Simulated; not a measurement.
A sheet of MgIBr under strain

A free-standing layer, 3 atoms in a cell of 3.896 × 3.896 Å at 120° (1H type), 3.51 Å between its outer nuclei, built from a prototype, its stability not tested in these runs. The program: PBE+D3(BJ), PAW, 420 eV, 9×9×1 mesh. It is strained by x per cent equally along both axes, atoms relaxed; y is the tensile stress along x per length. The small cell can't ripple, as a free sheet would under compression.

| x (%) | y (N/m) |
| --- | --- |
| -4.0 | -2.81 |
| -2.0 | -1.26 |
| 0.0 | 0.01 |
| 2.0 | 1.06 |
| 4.0 | 1.92 |
| 7.0 | ? |

Task: Fit y = c1 x + c2 x² to the other rows, give the stiffness, and predict the missing row.

Result: Least squares on the rows shown. y = 0.5890 x − 0.02765 x². The stiffness C11 + C12 is 100 c1 = 59 N/m, and the parabola would peak at x = 11 %, far outside the rows, so that is no strength. At x = 7.0 the fit asked for gives 2.77 N/m. The run gave 2.93 N/m, so the fit is 0.16 N/m too low, 2.8 % of the span of the series, against an rms of 0.02 N/m on the fitted rows. The row lies outside the fitted range. With a term in x³ added, a fit to the same known rows predicts 3.00 N/m, a smaller miss on the other side.

Wall-clock times with 3 atoms in the input, where recorded: PBE+D3(BJ) cell relaxation, 19 s; PBE+D3(BJ) relaxation (5 runs), 35 to 40 s each. They ran on one thread (processor not recorded). The times give a sense of scale, and aren't a controlled comparison. The program was a development build.
